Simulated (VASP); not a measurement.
Crystal: MgSe.

```
Mg Se
1.0
     0.00000    2.81565    2.81565
     2.81565    0.00000    2.81565
     2.81565    2.81565    0.00000
Mg Se
1 1
Direct
  0.00000 0.00000 0.00000
  0.25000 0.25000 0.25000
```

The cell was built by a generator and needn't be a form met in nature.

The cell isn't the ideal one: hydrostatic strain -5.3%.

Base run:

* Program: VASP 6.6.1
* Functional: PBE
* Potentials or basis: VASP PAW PBE potentials, release 64 (Mg, Se)
* Cutoff: 520 eV
* k mesh: 8 × 8 × 8
* Occupations: fermi-dirac, width 0.02 eV
* Spin: no spin polarisation

Its results: band gap on the k mesh 3.23 eV, indirect (least direct gap 3.40 eV); pressure 12.4 GPa.

Question: The run is repeated on the same cell with these changes: functional from PBE to r2SCAN; occupations from fermi-dirac, width 0.02 eV to gaussian, width 0.01 eV. What comes out?

Answer: Band gap on the k mesh 3.71 eV, indirect (least direct gap 4.14 eV); pressure 11.1 GPa.

Caveats: the PAW data sets were made with another functional, which shifts forces and pressure a little (some runs).

A k mesh can miss the band edges.

Wall-clock times with 2 atoms in the input: PBE single point, 18 s; r2SCAN single point, 89 s. They ran on one MPI rank of Intel Xeon Platinum 8175M (Skylake/Cascade Lake). Launch command: `mpirun -np 1 vasp_std > vasp.out`. The times give a sense of scale, and aren't a controlled comparison. The hosts were shared with other jobs, which can slow a run.
